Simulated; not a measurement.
Theory: DFT PBE, scalar-relativistic, plane waves, PAW. Cutoff 420 eV, Γ-centred meshes of about 0.25 Å⁻¹ or finer for metals and 0.3 Å⁻¹ for insulators (2π included), Gaussian smearing. No spin polarisation.

These are static total energies at zero pressure.

Two relaxed structures of Y₂BN₃:

1.

```
Y B N
1.0
     2.85033    1.64564    3.26400
    -2.85033    1.64564    3.26400
     0.00000   -3.29127    3.26400
Y B N
2 1 3
Direct
  0.68123 0.68123 0.68123
  0.16785 0.16785 0.16785
  0.41007 0.41007 0.41007
  0.25126 0.68399 0.25126
  0.25126 0.25126 0.68399
  0.68399 0.25126 0.25126
```

2.

```
Y B N
1.0
     2.92136    0.00000    0.00000
     0.00000    3.13730    0.00000
     0.00000    0.00000    7.90327
Y B N
2 1 3
Direct
  0.50000 0.00000 0.00026
  0.00000 0.00000 0.39047
  0.50000 0.50000 0.68257
  0.00000 0.50000 0.14672
  0.00000 0.50000 0.77835
  0.50000 0.50000 0.50164
```

Task: Which is lower in energy, and by how much?

Result: They are level within the accuracy (1 meV/atom apart, with cell 2 the lower in these runs). Cell 1 has space group R3m (No. 160), 15.3 Å³/atom and no gap on its mesh; cell 2 has space group Pmm2 (No. 25), 12.1 Å³/atom and no gap. The shortest distance is 1.43 Å (B–N) in cell 1 and 1.43 Å (B–N) in cell 2. In cell 1, around Y on its first site lie 1 B at 2.66 Å, 6 N at 2.90 Å and 3 N at 3.14 Å; around B lie 3 N at 1.43 Å, 1 Y at 2.37 Å and 1 Y at 2.66 Å; N has 1 B at 1.43 Å, 1 Y at 2.13 Å, 2 N at 2.47 Å, 1 Y at 2.65 Å and 2 Y at 2.90 Å; 1 more site not described. In cell 2, around Y on its first site lie 4 N at 2.44 Å, 4 N at 2.77 Å, 2 Y at 2.92 Å and 2 B at 2.96 Å; B has 1 N at 1.43 Å, 2 N at 1.65 Å, 2 B at 2.92 Å and 2 Y at 2.96 Å; N on its first site has 6 Y at 2.44–2.48 Å, 3 N at 2.91–2.92 Å and 4 N at 3.14–3.16 Å; 3 more sites not described. Both come from trial cells of a structure search, whose lowest cell (R-3m, 14.3 Å³/atom) lies 0.57 eV/atom below the lower of the two.

The zero gap of Pmm2 may come from the functional, which often closes small gaps, or the cell may be a true semimetal. Trial moments fell under 0.15 μB along the way in R3m and Pmm2; another start might hold them. Cells relaxed within their symmetry can be saddle points. Some structure types and database cells were kept out of the candidates from the start, so a known form may be missing.

Wall times with 6 atoms in the input, where recorded: PBE single point (3 runs), 44 to 48 s each; PBE cell relaxation (3 runs), 42 s to 4.8 min each. They ran on one thread of Arm Neoverse N1. Launch command: `dft run input.yaml --threads 1 --pin off --max-ram 2560MiB --backend cpu --events-out ev --progress --plain --runs-dir out`. The times give a sense of scale, and aren't a controlled comparison. The hosts were shared, and the program was a development build.
